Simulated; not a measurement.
Computed with DFT PBE, scalar-relativistic, plane waves, PAW. Settings: cutoff 420 eV, Γ-centred meshes spaced at most about 0.3 Å⁻¹, and about 0.25 Å⁻¹ or finer for metals (2π included), Gaussian smearing. No spin polarisation in the final relaxations.

Temperature and zero-point effects are left out.

Two forms of HfNbO2 were relaxed alike.

A.

```
CELL_PARAMETERS angstrom
3.78016 0.00000 0.00000
0.00000 3.78016 0.00000
0.00000 0.00000 7.26650
ATOMIC_POSITIONS crystal
Hf 0.50000 0.00000 0.14663
Hf 0.00000 0.50000 0.85337
Nb 0.00000 0.00000 0.50000
Nb 0.50000 0.50000 0.50000
O 0.50000 0.50000 0.00000
O 0.00000 0.00000 0.00000
O 0.00000 0.50000 0.31831
O 0.50000 0.00000 0.68169
```

B.

```
CELL_PARAMETERS angstrom
1.44882 0.83648 6.35095
-1.44882 0.83648 6.35095
0.00000 -1.67295 6.35095
ATOMIC_POSITIONS crystal
Hf 0.50000 0.50000 0.50000
Nb 0.00000 0.00000 0.00000
O 0.74780 0.74780 0.74780
O 0.25220 0.25220 0.25220
```

Question: Which would you expect to be lower, and how large is the difference?

Answer: B is lower, by 47 meV/atom. A has space group P4/nmm (No. 129), 13.0 Å³/atom and no gap on its mesh; B has space group R-3m (No. 166), 11.5 Å³/atom and no gap. Counting O atoms around Hf and Nb (those within 1.25 times the shortest such distance or 1.15 times the sum of covalent radii, 1.27 where that leaves under three), A has Hf 4, Nb 4 and B has Hf 6, Nb 6. The denser one is the lower, and pressure would at first widen the difference. In A, Hf is surrounded by 4 O at 2.17 Å, 4 O at 2.95 Å and 4 Nb at 3.19 Å; around Nb lie 4 O at 2.31 Å, 4 Nb at 2.67 Å and 4 Hf at 3.19 Å; around O on a site of symmetry -4m2 lie 4 Hf at 2.17 Å; 1 more site not described. In B, around Hf lie 6 O at 2.34 Å, 6 Hf at 2.90 Å and 6 Nb at 3.59 Å; around Nb lie 6 O at 2.28 Å, 6 Nb at 2.90 Å and 6 Hf at 3.59 Å; O is surrounded by 3 Nb at 2.28 Å and 3 Hf at 2.34 Å. Both come from invented guesses.

These runs have no spin–orbit coupling, which can matter for Hf. In R-3m an odd number of electrons in the primitive cell allows no gap without spin; a larger cell or a magnetic state could open one. A magnetic state wasn't ruled out in cells without spin, among them P4/nmm. Cells relaxed within their symmetry can be saddle points.

Of two of the runs behind this (PBE cell relaxation; inputs of 4 to 8 atoms), the shorter took 8.5 min of wall time and the longer 12 min, on one thread of AMD EPYC (Zen 3). Launch command: `dft run input.yaml --threads 1 --pin off --max-ram 2560MiB --backend cpu --events-out ev --progress --plain --runs-dir out`. The hosts were shared, and the program was a development build.
